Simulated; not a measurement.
## Is this TlCl structure stable?

It was reached by relaxing an invented guess, and it needn't be the stable form of this composition.

Level of theory: DFT PBE+D3(BJ), scalar-relativistic, plane waves, PAW. Plane waves to 420 eV, a 6×6×4 mesh through Γ for the 4-atom cell and 0.02 eV Gaussian smearing; no spin polarisation.

```cif
data_structure
_symmetry_space_group_name_H-M 'P-3m1'
_symmetry_Int_Tables_number 164
_cell_length_a 5.4245
_cell_length_b 5.4245
_cell_length_c 6.4576
_cell_angle_alpha 90.000
_cell_angle_beta 90.000
_cell_angle_gamma 120.000
_cell_volume 164.56
loop_
_atom_site_label
_atom_site_type_symbol
_atom_site_symmetry_multiplicity
_atom_site_Wyckoff_symbol
_atom_site_fract_x
_atom_site_fract_y
_atom_site_fract_z
_atom_site_occupancy
Tl1 Tl 2 d 0.66667 0.33333 0.75009 1
Cl1 Cl 2 d 0.33333 0.66667 0.74814 1
```

Energies over the elements count from the elements' standard structures at the same level (Cl₂ as a molecule), with no fitted energy shifts.

Task: These tests were run: energy against the elements; phonons on a 2×2×1 q mesh; elastic tensor. What do they show?

Result:

```csv
test,result
energy against the elements,−1.045 eV/atom
phonons on a 2×2×1 q mesh,imaginary modes down to 8i cm⁻¹
elastic tensor,least eigenvalue -1 GPa
```

It fails 2 tests: phonons on a 2×2×1 q mesh and elastic tensor. So it isn't even a local minimum.

Spin–orbit coupling, which can matter for Tl, is left out. The run for the phonons used a 6×6×4 k mesh. The run for the elastic tensor used a 6×6×4 k mesh.

Wall times, where recorded: PBE+D3(BJ) single point (4 atoms), 2.1 s; PBE+D3(BJ) cell relaxation (4 atoms), 5 s; PBE+D3(BJ) elastic-constant run (4 atoms), 80 s; PBE+D3(BJ) phonon run, 3.3 min. They ran on one thread of Intel Xeon 6975P-C (Granite Rapids). Launch command: `dft run input.yaml --threads 1 --pin off --max-ram 3072MiB --backend cpu --events-out ev --progress --plain --runs-dir out`. Each time covers all that its run computed. The hosts were shared with other jobs. The program was a development build.
